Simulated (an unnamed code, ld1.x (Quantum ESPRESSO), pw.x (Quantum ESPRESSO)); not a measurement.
**Equation-of-state test of one PAW potential (Co)**

* Element: cobalt
* Generator: ld1.x (Quantum ESPRESSO) 7.5
* Type: PAW
* Functional: PBE
* Relativity: scalar-relativistic
* Frozen core: [Ne]
* Valence charge: 17
* Reference configuration: 3s2 3p6 3d7 4s2 4p0
* Partial waves: 3s (bound): rcut 1.10, rcutus 1.25 bohr; 4s (bound): rcut 1.10, rcutus 1.25 bohr; 3p (bound): rcut 1.20, rcutus 1.60 bohr; 4p (bound, empty): rcut 1.20, rcutus 1.60 bohr; 3d (bound): rcut 1.55, rcutus 1.95 bohr; 3d channel at 1.35 Ry: rcut 1.55, rcutus 1.95 bohr
* Local potential: all-electron potential smoothed inside 1.70 bohr (lloc = -1)
* Core correction: none
* Augmentation charge: BESSEL, radius 1.20 bohr

Atomic tests: cutoffs needed: 50 Ry and 70 Ry (the cutoffs (Ry, on a coarse ladder) from which the occupation-weighted sum of valence levels, in a spherical-Bessel basis at the reference potential, stays within 10 and 1 mRy of its value at 400 Ry); ghost test: no extra level below or beside the all-electron valence levels (s, p, d, f tested) (spherical-Bessel basis up to 400 Ry, 20 bohr box); configuration tests: test run stopped at test 2 of 7 (negative rho), 1 before it not solved.

Crystal test: fcc Co in pw.x 7.5, no spin, 16³ k-points, Fermi–Dirac smearing 0.01 Ry, cutoffs 85/680 Ry. The reference is all-electron LAPW (unnamed code) with the same functional, mesh and smearing; V0 and B0 come from Birch–Murnaghan fits to the pressures at five volumes. Errors are pseudo minus all-electron; Δ is the rms difference of the E(V) curves that follow from these fits, minima aligned, over ±6 % about the mean V0. Mesh and smearing are coarse, so the numbers serve the comparison and aren't converged zero-temperature values; the lattice is a test structure that the element need not adopt. Spin polarisation and strong correlation are left out, which matters for this element.

All-electron: a0 = 3.461 Å (V0 = 10.36 Å³/atom), B0 = 248.3 GPa.

Q: How far does the potential miss the all-electron equation of state?

A: mean pressure error (GPa): +2.10; a0 (Å): 3.470; a0 error (%): +0.28; B0 error (%): -1.6; Δ (meV/atom): 4.7. Atomic configuration tests: test run stopped at test 2 of 7 (negative rho), 1 before it not solved.

```csv
V (Å³/atom),P all-electron (GPa),P pseudo (GPa)
9.863,13.76,16.19
10.122,6.11,8.37
10.382,-0.50,1.55
10.642,-6.23,-4.27
10.901,-11.17,-9.36
```

Q: At the middle volume, how do free energy and pressure move when the wave cutoff is lowered (ecutrho held at 680 Ry)?

A:

```tsv
cutoff (Ry)	shift of F (meV/atom)	shift of P (GPa)
38	+1116.1	-26.91
51	+104.5	-7.54
68	+24.0	-0.86
```

The run at the middle volume (145 k-points, 9 iterations) took about 34 s on one core of a shared host (Neoverse-V2, 192 threads, 742 GiB, load 57).
